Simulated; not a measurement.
Computed with an electronic-structure code, DFT PBE, scalar-relativistic, plane waves, PAW. Settings: cutoff 420 eV, Γ-centred meshes spaced at most about 0.3 Å⁻¹, and about 0.25 Å⁻¹ or finer for metals (2π included), Gaussian smearing. No spin polarisation.

Temperature and zero-point effects are left out.

Problem. Order these relaxed structures of Hf₄N₂O by energy, lowest first, with the energy over the lowest of them.
A.

```xyz
7
Lattice="3.2878 -4.4596 0.0000 3.2878 4.4596 0.0000 0.0000 0.0000 3.1985" Properties=species:S:1:pos:R:3 pbc="T T T"
Hf    1.6954    0.0000    1.5992
Hf    4.8801    0.0000    1.5992
Hf    3.2878   -2.1589    0.0000
Hf    3.2878    2.1589    0.0000
N     1.6439    2.2298    1.5992
N     1.6439   -2.2298    1.5992
O     0.0000    0.0000    0.0000
```

B.

```xyz
7
Lattice="1.6205 0.9356 10.4456 -1.6205 0.9356 10.4456 0.0000 -1.8712 10.4456" Properties=species:S:1:pos:R:3 pbc="T T T"
Hf    0.0000    0.0000    3.9105
Hf    0.0000    0.0000   11.9003
Hf    0.0000    0.0000   27.4262
Hf    0.0000    0.0000   19.4365
N     0.0000    0.0000   23.4758
N     0.0000    0.0000    7.8609
O     0.0000    0.0000    0.0000
```

C.

```xyz
7
Lattice="1.6255 0.9385 10.3613 -1.6255 0.9385 10.3613 0.0000 -1.8770 10.3613" Properties=species:S:1:pos:R:3 pbc="T T T"
Hf    0.0000    0.0000   27.2006
Hf    0.0000    0.0000    3.8833
Hf    0.0000    0.0000   22.1432
Hf    0.0000    0.0000    8.9407
N     0.0000    0.0000   18.1271
N     0.0000    0.0000   12.9568
O     0.0000    0.0000    0.0000
```

Solution. C (0 meV/atom), B (26 meV/atom), A (40 meV/atom). Forms: C R-3m; B R-3m; A Cmmm. Counting N or O atoms around Hf (for each partner element, those within 1.25 times its shortest distance or 1.15 times the sum of covalent radii, where it is the nearest in units of that sum or under 1.3; a slash parts the counts of unlike sites): C has Hf 3/6; B has Hf 3/6; A has Hf 4/5. All come from invented guesses. The lowest form computed isn't among them: it has space group P-3m1 (No. 164), 13.5 Å³/atom and lies 14 meV/atom below the best shown.

For metals, differences of a few meV/atom aren't resolved. These runs have no spin–orbit coupling, which can matter for Hf. Cells relaxed within their symmetry can be saddle points. Some types were kept out of the candidates beforehand, so the set may lack a known form.
